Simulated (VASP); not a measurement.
Write the native input for VASP 6.6.1 that does the following.

| Item | Value |
| --- | --- |
| Task | single point |
| Functional | PBE |
| Potentials or basis | VASP PAW PBE potentials, release 64 (Si, Se) |
| Cutoff | 520 eV |
| k mesh | 7 × 7 × 7 |
| Occupations | fermi-dirac, width 0.05 eV |
| Spin | no spin polarisation |
| Further INCAR settings | ALGO = Normal; EDIFF = 1e-07; NBANDS = 17 |

The structure of Si3Se lies in POSCAR:

```
Si3Se
1.0
    0.0000000000      3.3504547700      3.3504547700
    3.3504547700      0.0000000000      3.3504547700
    3.3504547700      3.3504547700      0.0000000000
Si Se
3 1
Direct
    0.2500000000      0.2500000000      0.2500000000
    0.7500000000      0.7500000000      0.7500000000
    0.5000000000      0.5000000000      0.5000000000
    0.0000000000      0.0000000000      0.0000000000
```

The cell was built by a generator and needn't be a form met in nature.

One way to write it, as run:

INCAR

```
PREC = Accurate ; ENCUT = 520
EDIFF = 1E-7 ; ISMEAR = -1
SIGMA = 0.05 ; LREAL = False
LASPH = True ; NELM = 80
ALGO = Normal ; ISIF = 2
LWAVE = False ; LCHARG = False
GGA = PE ; NBANDS = 17
```

KPOINTS

```
regular mesh
0
Gamma
  7 7 7
```

Potentials or basis: VASP PAW PBE potentials, release 64 (Si, Se).

Command:

```bash
$ cat potpaw_PBE.64/Si/POTCAR potpaw_PBE.64/Se/POTCAR > POTCAR
$ mpirun -np 1 vasp_std > vasp.out
```

It gave:

```
Pressure               : -7.1 GPa
Band gap on the k mesh : none (metal or under the smearing width)
```

It took 14 s on 1 thread of Intel(R) Xeon(R) 6975P-C (Granite Rapids), with other jobs on the host, peak memory 0.2 GiB.
